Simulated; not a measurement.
Two states of MoF$_{2}$

```xyz
3
Lattice="3.8861 -0.0595 0.0064 -0.0595 3.9248 0.0279 0.0064 0.0279 3.9222" Properties=species:S:1:pos:R:3 pbc="T T T"
F     1.8920    3.8619    0.0634
F    -0.0190    1.9887    3.9200
Mo    3.7776    3.8067    0.0648
```

Method: r2SCAN; PAW, plane waves to 500 eV, 5×5×5 (shifted by 0, 0.5, 0.5 steps) mesh, gaussian occupations (width 0.0291 eV), atoms fixed.

State A: no moments (no spin polarisation). State B: Mo3 up (collinear spin).

Q: Which state is lower, and how do they differ?

A: State B is lower by 363.4 meV an atom at zero smearing.

```csv
state,free energy (meV/atom),largest moment in a small sphere (μB),net moment (μB/cell),gap on mesh (eV),pressure (GPa),largest force (eV/Å)
A,363.2,0.00,0.00,metal,2.0,2.22
B,0.0,1.66,3.74,metal,14.6,2.39
```

Origin: a cell with a point defect, so it need not be a known compound. Caveats: the k mesh is coarse if the cell is a metal; atoms or cell far from equilibrium; correlation that this level lacks may open a gap in such a compound.

Of two timed runs behind this (inputs of 3 atoms), the shorter took 36 s of wall time and the longer 51 s, on one thread (processor not recorded). The program was a development build.
